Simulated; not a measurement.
Hf₂CoNi₃, a cell with a point defect

```xyz
6
Lattice="0.0558 3.4596 3.3871 3.6122 0.1125 3.3303 3.6042 3.3948 0.1205" Properties=species:S:1:pos:R:3 pbc="T T T"
Co    4.5334    4.4229    4.2143
Ni    4.5678    2.6116    2.4460
Ni    2.7626    2.7673    4.1535
Ni    2.7494    4.2287    2.6505
Hf    7.1052    3.5805    3.4398
Hf    1.8407    1.7420    1.7003
```

Single point with PBE, no spin polarisation. Cutoff 420 eV, PAW datasets, 5×5×5 (shifted by 0, 0.5, 0 steps) k mesh, fermi-dirac filling (width 0.1 eV).

What is the formation energy?

-0.32 eV an atom against the elements' usual phases (free molecules for gases, crystals otherwise, with no correction for O₂ or N₂), so it is bound against them; other compounds may still compete. Relaxing would lower it.

What does the stress say?

The pressure is 10.7 GPa (compression positive), so with the atoms held at these fractions the cell would first expand; the forces are large, so a full relaxation may end otherwise. The principal stresses 1.7, 6.0, 24.4 GPa differ, so its shape would change too.

Which atom feels the largest force, and which way?

The largest is on Ni4: 3.21 eV/Å, components (-0.36, 2.15, -2.36). It makes 174° with the line to a nearest neighbour, Ni3 at 2.10 Å, pointing away from it.

What happens at the Fermi level?

It is a metal, with about 4.8 states/eV a cell as the mean within 0.25 eV of the Fermi level, mostly Ni d (37 %), Hf d (29 %) and Co d (17 %).

Origin: a cell with a point defect, so it need not be a known compound. Caveats: no spin polarisation, so a magnetic state may lie lower; the k mesh is coarse if the cell is a metal; atoms or cell far from equilibrium.

Run time: the run behind this (6 atoms in its input) took 57 s (wall time) on 2 threads of Arm Neoverse N1. Command: `dft run input.yaml --threads 2 --pin off --max-ram 2560MiB --backend cpu --events-out ev --progress --plain --runs-dir out`. The host was shared, and the program was a development build.
